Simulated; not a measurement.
input.yaml

```yaml
crystal:
  lattice:
    - [0.0, 1.8053704921, 1.8053704921]
    - [1.8053704921, 0.0, 1.8053704921]
    - [1.8053704921, 1.8053704921, 0.0]
  atoms:
    - { symbol: Mn, position: [0.0, 0.0, 0.0], spin: 3.0 }
hamiltonian:
  xc: revpbe
  pseudopotentials:
    kind: paw
    paw:
      Mn: "pseudopotentials/Mn.paw"
basis:
  ecutwfc: 420
  fft_grid_basis: typed
kpoints:
  mp_grid: { grid: [17, 17, 17], shift: [0, 0, 0] }
magnetization:
  spin_polarized: true
scf:
  occupations: { method: fermi_dirac, width: 0.05 }
  lower_state_search: "off"
output:
  stress: true
  write_density: true
  write_potential: true
  elf: true
  volumetric_format: npy
```

Terminal output

```
Engine: dft, aarch64-unknown-linux-gnu
Pseudopotentials: kind: paw
Pseudopotential: Mn, paw, valence charge 15, recommended cutoff 420 eV (normal) 
Functional definition: revPBE
  parameter kappa = 1.245
  parameter beta = 0.06672455060314922
  exchange = pbe_x(kappa = kappa, mu = beta*pi^2/3)
  correlation = pbe_c(beta = beta)
Crystal: 1 atoms, lattice volume = 11.769 Å³
Basis set: ecut = 420 eV, 259 PW (Γ)
Bands: 13, of which v1, the nominal top of the filled ones, is band 8 counted from 1 (7 counted from 0)
Symmetry: 48 space group operations
Space group: Fm-3m (ITA 225), of the structure as read, at distance tolerance 2.3e-5 Å
Magnetic group: BNS 225.116 (UNI 1618), of the structure as read, at distance tolerance 2.3e-5 Å
k-points: 165 of 4913
Non-local potential: Mn, projectors of the file, l = 0: 3, l = 1: 2, l = 2: 3, l = 3: 1
PAW form: soft (Blöchl's): semilocal exchange-correlation on the pseudo side does not see the compensation charge
PAW frozen core: Mn, regenerated for the run's functional, and the local potential with it (the file was generated under x = pbe(κ = 0.804, μ = 0.2195149727645171), c = pbe(β = 0.06672455060314922))
PAW one-centre angular grid: Mn, 590 points (default); XC on 64 Gauss nodes
Initial density: superposition of atomic densities (chi_scale 0.1, normalization cell)
Starting moments: Σ|m| = 3 μB on 1 of 1 site
Initial wavefunctions: pseudopotential atomic-orbital guess
Functional: x = revpbe(κ = 1.245, μ = 0.2195149727645171), c = pbe(β = 0.06672455060314922)
SCF iter   1: F=—  HF=-3901.736886 eV  |F-HF|=—  |Δ(HF+E_count)|=         —  Δρ=1.16e-1 (↑1.16e-1 ↓5.24e-2)  dr2=5.78e-1  dr2_m=6.95e-1  M=2.059 μB ∫|m|=2.070 μB  β_m=0.30  ethr=3.10e-3  ⟨swp⟩=4.2  Hψ=19463  notcnv=0
Mixer restart at iter 1: flushing history
spin-set hold released at iteration 1 (the charge has settled, or the pull on large starting moments outlasts its swing): the magnetisation degrees of freedom join the quasi-Newton model from the next iteration; the mixer history was flushed
SCF iter   2: F=—  HF=-3901.695027 eV  |F-HF|=—  |Δ(HF+E_count)|=   4.19e-2  Δρ=5.36e-2 (↑4.67e-2 ↓5.36e-2)  dr2=7.86e-3  dr2_m=2.67e-1  M=2.086 μB ∫|m|=2.098 μB  β_m=0.39  ethr=3.10e-3  ⟨swp⟩=2.1  Hψ=8435  notcnv=0  defer=209
SCF iter   3: F=—  HF=-3901.782305 eV  |F-HF|=—  |Δ(HF+E_count)|=   8.73e-2  Δρ=6.10e-2 (↑6.10e-2 ↓4.03e-2)  dr2=5.51e-2  dr2_m=2.72e-1  M=1.846 μB ∫|m|=1.867 μB  β_m=0.15  ethr=5.24e-5  ⟨swp⟩=2.7  Hψ=8539  notcnv=0  defer=209
SCF iter   4: F=—  HF=-3901.859400 eV  |F-HF|=—  |Δ(HF+E_count)|=   7.71e-2  Δρ=3.66e-2 (↑2.59e-2 ↓3.66e-2)  dr2=1.20e-2  dr2_m=1.05e-1  M=1.609 μB ∫|m|=1.639 μB  β_m=0.13  ethr=5.24e-5  ⟨swp⟩=2.6  Hψ=8771  notcnv=0  defer=209
SCF iter   5: F=—  HF=-3901.912905 eV  |F-HF|=—  |Δ(HF+E_count)|=   5.35e-2  Δρ=3.21e-2 (↑2.01e-2 ↓3.21e-2)  dr2=3.55e-2  dr2_m=6.74e-2  M=1.336 μB ∫|m|=1.384 μB  β_m=0.74  ethr=5.24e-5  ⟨swp⟩=2.5  Hψ=10231  notcnv=0  defer=183
SCF iter   6: F=—  HF=-3901.947558 eV  |F-HF|=—  |Δ(HF+E_count)|=   3.47e-2  Δρ=1.94e-2 (↑1.75e-2 ↓1.94e-2)  dr2=9.03e-3  dr2_m=2.87e-2  M=0.843 μB ∫|m|=0.888 μB  β_m=0.87  ethr=5.24e-5  ⟨swp⟩=2.6  Hψ=8994  notcnv=0  defer=177
SCF iter   7: F=—  HF=-3901.969546 eV  |F-HF|=—  |Δ(HF+E_count)|=   2.20e-2  Δρ=1.30e-2 (↑1.30e-2 ↓5.18e-3)  dr2=2.40e-3  dr2_m=7.80e-3  M=0.572 μB ∫|m|=0.602 μB  β_m=0.93  ethr=5.24e-5  ⟨swp⟩=2.0  Hψ=7480  notcnv=0  defer=168
SCF iter   8: F=—  HF=-3901.980991 eV  |F-HF|=—  |Δ(HF+E_count)|=   1.14e-2  Δρ=7.15e-3 (↑7.15e-3 ↓6.29e-3)  dr2=8.13e-5  dr2_m=4.86e-3  M=0.556 μB ∫|m|=0.565 μB  β_m=0.35  ethr=1.60e-5  ⟨swp⟩=2.1  Hψ=8766  notcnv=0  defer=155
SCF iter   9: F=—  HF=-3901.986140 eV  |F-HF|=—  |Δ(HF+E_count)|=   5.15e-3  Δρ=5.35e-3 (↑2.21e-3 ↓5.35e-3)  dr2=2.80e-3  dr2_m=8.38e-4  M=0.411 μB ∫|m|=0.419 μB  β_m=0.79  ethr=5.42e-7  ⟨swp⟩=2.5  Hψ=9060  notcnv=0  defer=140
SCF iter  10: F=—  HF=-3901.987650 eV  |F-HF|=—  |Δ(HF+E_count)|=   1.51e-3  Δρ=1.97e-3 (↑1.37e-3 ↓1.97e-3)  dr2=4.86e-5  dr2_m=2.56e-4  M=0.237 μB ∫|m|=0.241 μB  β_m=0.89  ethr=5.42e-7  ⟨swp⟩=2.3  Hψ=8676  notcnv=0  defer=135
SCF iter  11: F=—  HF=-3901.988457 eV  |F-HF|=—  |Δ(HF+E_count)|=   8.07e-4  Δρ=1.51e-3 (↑3.84e-4 ↓1.51e-3)  dr2=1.09e-4  dr2_m=6.24e-5  M=0.162 μB ∫|m|=0.164 μB  β_m=0.95  ethr=3.24e-7  ⟨swp⟩=2.0  Hψ=8512  notcnv=0  defer=133
SCF iter  12: F=—  HF=-3901.988500 eV  |F-HF|=—  |Δ(HF+E_count)|=   4.31e-5  Δρ=1.28e-4 (↑1.28e-4 ↓5.99e-5)  dr2=4.08e-7  dr2_m=8.31e-7  M=0.167 μB ∫|m|=0.170 μB  β_m=0.97  ethr=3.24e-7  ⟨swp⟩=2.3  Hψ=6716  notcnv=0  defer=117
SCF iter  13: F=—  HF=-3901.988506 eV  |F-HF|=—  |Δ(HF+E_count)|=   5.75e-6  Δρ=5.76e-5 (↑2.58e-5 ↓5.76e-5)  dr2=5.20e-8  dr2_m=1.44e-7  M=0.160 μB ∫|m|=0.164 μB  β_m=0.91  ethr=6.67e-10  ⟨swp⟩=7.0  Hψ=28569  notcnv=0
iter 14 did not close the SCF: its close was put off for a magnetic moment that had not settled (scf_convergence_deferred on its scf_iter line)
SCF iter  14: F=-3901.988507 eV  HF=-3901.988507 eV  |F-HF|=2.15e-8  |Δ(HF+E_count)|=   1.09e-6  Δρ=2.71e-5 (↑9.87e-6 ↓2.71e-5)  dr2=2.17e-8  dr2_m=1.59e-8  M=0.157 μB ∫|m|=0.160 μB  β_m=0.95  ethr=3.46e-10  ⟨swp⟩=8.4  Hψ=27083  notcnv=0
iter 15 did not close the SCF: its close was put off for a magnetic moment that had not settled (scf_convergence_deferred on its scf_iter line)
SCF iter  15: F=-3901.988507 eV  HF=-3901.988507 eV  |F-HF|=1.21e-9  |Δ(HF+E_count)|=   9.36e-8  Δρ=6.32e-6 (↑5.85e-6 ↓6.32e-6)  dr2=1.77e-11  dr2_m=3.98e-9  M=0.156 μB ∫|m|=0.159 μB  β_m=0.98  ethr=1.44e-10  ⟨swp⟩=4.3  Hψ=20580  notcnv=0
SCF iter  16: F=-3901.988507 eV  HF=-3901.988507 eV  |F-HF|=1.82e-11  |Δ(HF+E_count)|=   1.31e-8  Δρ=1.64e-6 (↑7.40e-7 ↓1.64e-6)  dr2=1.46e-10  dr2_m=5.67e-11  M=0.155 μB ∫|m|=0.158 μB  ethr=1.00e-12  ⟨swp⟩=4.0  Hψ=19896  notcnv=0
SCF 1 converged in 16 iterations: F = -3901.988507 eV  dr2 = 1.46e-10
SCF converged after 16 iterations
Magnetization: 0.1554 μB (7.5777 up, 7.4223 down)
Absolute magnetization: 0.1583 μB (∫|ρ↑−ρ↓|, with the PAW one-centre terms)
Spin contamination: 0.0041 ħ² per cell (⟨S²⟩ above its minimum at these occupations)
Per-site moments (μB) at R_I (Å): [(0.15283474417760165, 1.0531865169523535)]
Free energy (F): -3901.988507 eV
Harris-Foulkes:  -3901.988507 eV  (|F-HF|=1.82e-11)
Internal energy: -3901.975236 eV  (E = F + TS)
E sigma→0 (E₀):  -3901.981871 eV
Entropy (-TS):   -0.013271 eV (-13.271 meV/atom)
Fermi energy:    18.317654 eV
--- Per-component energies (eV) ---
  E_band       = -186.368846
  E_kinetic    = 305.527411
  E_local      = -1655.778560  (includes V_loc(G=0)·N_el)
  E_nonlocal   = 236.101040
  E_hartree    = 683.692731
  E_xc         = -114.786870
  E_vxc        = -146.893988  (∫ρ·V_xc dr)
  E_paw        = -1299.695586  (= ΣΔE_a)
  E_vpaw       = -292.709707  (= ΣTr[D̂ρ^β])
  E_aug_tail   = -0.000010  (compensation charges beyond the density's cutoff)
  E_ewald      = -2056.999860
  E_core_change = -0.035532  (= ΣΔE_core)
  E_smearing   = -0.013271  (= −TS)
  E_closure    = 0.000000  (closes the sum)
  Σ components = -3901.988507   (vs F -3901.988507, Δ=0.00e0)
--- Stress (GPa, compression-positive) ---
      -17.130247      -0.000000       0.000000
       -0.000000     -17.130247       0.000000
        0.000000       0.000000     -17.130247
  P = ⅓ Tr σ = -17.1302 GPa (-171.302 kbar)
--- Band table (eV; the first three rows and the last of 330) ---
  k-point 0 ↑: bands = ["-61.1312", "-29.4804", "-29.4804", "-29.4804", "10.3476", "17.2720", "17.2720", "17.2720", "18.6724", "18.6724", "39.0195", "44.1172", "44.1172"]
  k-point 1 ↑: bands = ["-61.1276", "-29.4999", "-29.4830", "-29.4830", "10.4836", "17.2173", "17.3128", "17.3128", "18.6519", "18.6519", "38.9561", "42.7419", "44.0520"]
  k-point 2 ↑: bands = ["-61.1174", "-29.5553", "-29.4903", "-29.4903", "10.8820", "17.0709", "17.4153", "17.4153", "18.6115", "18.6115", "38.3491", "40.9102", "43.8928"]
  k-point 164 ↓: bands = ["-60.8161", "-29.6937", "-29.6585", "-29.5126", "15.3121", "16.2120", "16.5281", "18.7818", "20.1090", "26.5454", "27.8523", "29.8313", "31.1636"]
```

The revPBE equation of state behind this needed 5 s (wall time) on 2 threads of Arm Neoverse V1. The host was shared, so the time is rough. The program was a development build.
